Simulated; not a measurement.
Theory: DFT PBE, scalar-relativistic, plane waves, PAW. All cells share a 420 eV cutoff and Γ-centred k meshes spaced about 0.3 Å⁻¹ or finer (0.25 for metals, 2π included). Collinear spin where magnetic atoms keep a moment.

A search over trial structures of CsLiCr2Te2S3 gave this relaxed cell. It has ferromagnetic moments up to 2.7 μB.

```xyz
9
Lattice="3.6036 0.0000 0.0000 -1.8018 3.1208 0.0000 0.0000 0.0000 19.0665" Properties=species:S:1:pos:R:3 pbc="T T T"
Cs    0.0000    0.0000    7.1306
Li    1.8018    1.0403    0.3065
Cr    0.0000    0.0000   16.5186
Cr    0.0000    2.0805    3.2094
Te    0.0000    2.0805   10.2752
Te    1.8018    1.0403   14.7337
S     0.0000    0.0000    1.9124
S     0.0000    2.0805   17.7165
S     1.8018    1.0403    4.4632
```

Wave vectors count in units of this cell's reciprocal vectors.

Question: Is this structure dynamically stable?

Answer: No. The phonons on a 2×2×1 q mesh of the computed 9-atom cell go imaginary, to 81i cm⁻¹ at q = (0.00, -0.50, 0.00). (Phonon run: 12×12×2 k mesh, Gaussian smearing of 0.10 eV.) With atoms moved at random and symmetry off, it falls by 17 meV/atom into P1 (No. 1). Conventional cell: a = 3.675 Å, b = 6.258 Å, c = 18.879 Å, α = 89.9°, β = 89.7°, γ = 90.0°. Around Cs on its first site lie 3 S at 3.59–3.64 Å, 6 Cs at 3.66–3.67 Å, 3 Te at 3.74 Å, 1 Cr at 4.65 Å and 1 Te at 4.66 Å; Li on its first site has 6 S at 2.62–2.67 Å; Cr on its first site is surrounded by 3 S at 2.41–2.42 Å and 3 Te at 2.74 Å; Te on its first site has 2 Te at 2.96 Å, 2 Te at 3.67 Å and 3 Cs at 3.74–3.83 Å; S on its first site has 3 Cr at 2.45–2.46 Å and 3 Li at 2.64–2.65 Å; 13 more sites not described.

```xyz
18
Lattice="3.6747 0.0000 0.0000 0.0004 6.2585 0.0000 0.0922 0.0231 18.8784" Properties=species:S:1:pos:R:3 pbc="T T T"
Cs    0.0823    6.2512   11.5090
Cs    1.9192    3.1167   12.0325
Li    1.9196    5.2355   18.6054
Li    3.7568    2.1195   18.5976
Cr    3.6647    0.0074    2.5397
Cr    1.8277    3.1339    2.5412
Cr    0.0822    4.2087   15.6875
Cr    1.9194    1.0668   15.7333
Te    0.0806    3.7421    8.7352
Te    1.9186    1.4310    8.5820
Te    1.8277    5.2417    4.2999
Te    3.6651    2.1111    4.3012
S     3.7570    6.2780   16.9987
S     1.9195    3.1789   16.9767
S     3.6652    4.1707    1.3571
S     1.8275    1.0441    1.3517
S     1.9198    5.2791   14.4405
S     0.0821    2.0708   14.4945
```

Weakly bound directions are ill-defined at this level, which has no dispersion term. These runs have no spin–orbit coupling, which can matter for Te. No Hubbard U is applied to the 3d shell of Cr. Phonons of metals hang on the k mesh and the smearing.

Wall time of the runs, where recorded: PBE cell relaxation (2 runs, 9 to 18 atoms), 2.2 to 7.1 min each on 5 to 16 threads; PBE phonon run, 24 min on 12 threads. They ran on Intel Xeon Platinum 8259CL (Skylake/Cascade Lake). Launch command of the longest: `dft run input.yaml --threads 12 --pin off --max-ram 43008MiB --backend cpu --events-out ev --progress --plain --runs-dir out`. This isn't a like-for-like benchmark. The hosts were shared, so the times are rough. The program was a development build.
